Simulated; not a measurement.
**One structure, 3 elements: KP3, KAs3, KSb3**

Plane-wave DFT with scalar-relativistic PAW potentials, cutoff 420 eV, Γ-centred meshes chosen by cell and gap, Gaussian smearing with energies taken to zero width. Every cell was relaxed (cell and atoms) in a run of its own, within the symmetry of its start. Functional: PBE.

All members share space group Pm-3n and the same sites; only the element on one set of sites changes (P, As, Sb). Members needn't be the stable form of their composition. Energies over the elements, where given, are against the elements' standard states in the same functional (H₂, N₂, O₂ and halogens uncorrected, Hg as a solid). The first member:

Space group Pm-3n (No. 223). a = 5.406 Å, b = 5.406 Å, c = 5.406 Å, α = 90.00°, β = 90.00°, γ = 90.00°
```csv
atom,site,symmetry,x,y,z
K,2a,m-3.,0.0000,0.0000,0.0000
P,6c,-4m.2,0.0000,0.5000,0.2500
```

| compound | V (Å³/atom) | a (Å) | energy over elements (eV/atom) |
| --- | --- | --- | --- |
| KP3 | 19.75 | 5.406 | 0.834 |
| KSb3 | 30.23 | 6.230 | 0.168 |

Question: Predict the member with As.

Answer: V (Å³/atom) 23.13, a (Å) 5.698, energy over elements (eV/atom) 0.434. Interpolating linearly in period between P and Sb would give 24.99 Å³/atom (8.1 % too large), with 0.501 eV/atom over the elements. Over the whole series the volume grows at each step down the group; all are metallic on the mesh; none is bound against its elements in this structure, and Sb comes closest.

Spin-orbit coupling is left out, which matters for the bands of heavy elements.

Run times: 7 timed runs behind this took 4.4 s to 2.3 min of wall time each (median 18 s), on one thread of Arm Neoverse V1 or Intel Xeon Platinum 8259CL (Skylake/Cascade Lake), where recorded. Launch command of the longest: `dft run input.yaml --threads 1 --pin off --max-ram 2560MiB --backend cpu --events-out ev --progress --plain --runs-dir out`. Some hosts were shared with other jobs. The program was a development build.
